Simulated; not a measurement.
Trial structure of Ge2F3, not yet relaxed:

```yaml
crystal:
  lattice:
    - [2.81475, 1.62510, 2.33087]
    - [-2.81475, 1.62510, 2.33087]
    - [0.00000, -3.25020, 2.33087]
  atoms:
    - { symbol: Ge, position: [0.25210, 0.25210, 0.25210] }
    - { symbol: Ge, position: [0.74790, 0.74790, 0.74790] }
    - { symbol: F, position: [0.50000, 0.24490, 0.75510] }
    - { symbol: F, position: [0.75510, 0.50000, 0.24490] }
    - { symbol: F, position: [0.24490, 0.75510, 0.50000] }
```

Computed with DFT PBE, scalar-relativistic, plane waves, PAW. Cutoff 420 eV; k points 6×6×6 on the computed 5-atom cell (Γ-centred); Gaussian smearing, width 0.10 eV; no spin polarisation.

The zero of energy is the elements' standard structures at the same level (F₂ as a molecule); no fitted shifts are applied.

**Question.** What does a single point on this coarse mesh give?

**Answer.** The pressure is 23.8 GPa (the mean over three directions, positive in compression), the largest force is 0.61 eV/Å, and the energy is −1.04 eV/atom against the elements. The shortest distance is 2.21 Å.

**Question.** Is it a good guess?

**Answer.** A rough one: relaxing gains about 0.37 eV/atom (the start's value is from the coarse mesh, so the gain is rough) in 33 ionic steps and ends at −1.41 eV/atom on the finer mesh. The symmetry stays R32 (No. 155). The volume per atom grows by 60.0 %, from 12.8 to 20.5 Å³. The shortest distance goes from 2.21 Å (Ge–F) to 2.06 Å (Ge–F). The ratio c/a of the conventional cell changes by a factor of 0.68. Conventional cell: a = 7.491 Å, c = 6.319 Å. Ge has 3 F at 2.06 Å; F has 2 Ge at 2.06 Å.

The last run used a 12×12×12 mesh for its 5-atom cell and Gaussian smearing of 0.10 eV. No dispersion correction is applied, so the spacing and binding between layers, chains or molecules are poorly described. An odd number of electrons in the primitive cell allows no gap without spin; a larger cell or a magnetic state could open one. The relaxation can't lower the symmetry of the start, and the grade says only how near the guess is to its own end. Symmetry constrained the relaxation, so the result can be a saddle point. Another cell of Ge2F3 relaxed alike, in P4mm, lies 148 meV/atom lower, so this cell isn't the stable form at this level.

Wall time of the runs with 5 atoms in the input, where recorded: PBE single point, 7.1 s; PBE cell relaxation (3 runs), 3.8 to 8.1 min each. They ran on one thread of Arm Neoverse V1. Launch command: `dft run input.yaml --threads 1 --pin off --max-ram 2560MiB --backend cpu --events-out ev --progress --plain --runs-dir out`. Each time covers all that its run computed. The hosts were shared with other jobs. The program was a development build.
